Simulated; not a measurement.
The guess for ZrTa2N4 was proposed by analogy with related compounds (Pmma, No. 51). Its size is a guess.

```cif
data_structure
_symmetry_space_group_name_H-M 'Pmma'
_symmetry_Int_Tables_number 51
_cell_length_a 10.9000
_cell_length_b 3.0500
_cell_length_c 5.2800
_cell_angle_alpha 90.000
_cell_angle_beta 90.000
_cell_angle_gamma 90.000
_cell_volume 175.53
loop_
_atom_site_label
_atom_site_type_symbol
_atom_site_symmetry_multiplicity
_atom_site_Wyckoff_symbol
_atom_site_fract_x
_atom_site_fract_y
_atom_site_fract_z
_atom_site_occupancy
Zr1 Zr 2 a 0.50000 0.00000 0.00000 1
Ta1 Ta 2 f 0.75000 0.50000 0.83330 1
Ta2 Ta 2 e 0.25000 0.00000 0.66670 1
N1 N 4 i 0.61000 0.00000 0.66670 1
N2 N 4 j 0.39000 0.50000 0.83330 1
```

Computed with DFT PBE, scalar-relativistic, plane waves, PAW. Cutoff 420 eV, Gaussian smearing, Γ-centred meshes. Cell and atoms relax first on a coarse mesh, the cell is then made exact in the group found at 0.06 to 0.08 Å, and last on a converged mesh; the steps can't lower the symmetry of their start. No spin polarisation.

A guess keeps its type if space group and coordination stay and the shape of the cell changes little (axis ratios within about 15 %, angles within 6°); the volume may change.

Question: Does it keep its structure type, or change into something else?

Answer: It keeps its type. The symmetry stays Pmma (No. 51). The volume per atom shrinks by 2.1 %, from 12.5 to 12.3 Å³. The shortest distance goes from 2.13 Å (Zr–N) to 2.12 Å (Ta–N). Counting neighbours within 15 % of an atom's shortest distance, the start has N 4/5, Ta 6, Zr 6 and the end N 4/5, Ta 6, Zr 6.

The last run used a 4×10×6 mesh (in the run's order of axes) for its 14-atom cell and Gaussian smearing of 0.10 eV. Spin–orbit coupling, which can matter for Ta, is left out. A later test with randomly moved atoms came back to the same energy, though modes that don't fit the test's cell weren't probed. Another cell of the same search, in P2/m, lies 53 meV/atom lower, so this cell isn't the stable form at this level.

In counts of neighbours, a slash parts the counts of unlike sites.

Wall-clock times, where recorded: PBE single point (2 runs, 14 atoms), 32 to 34 s each; PBE cell relaxation (3 runs, 7 to 14 atoms), 18 s to 4 min each. They ran on one thread of AMD EPYC 9R45 (Zen 5). Launch command: `dft run input.yaml --threads 1 --pin off --max-ram 2560MiB --backend cpu --events-out ev --progress --plain --runs-dir out`. The times give a sense of scale, and aren't a controlled comparison. The hosts were shared with other jobs. The program was a development build.
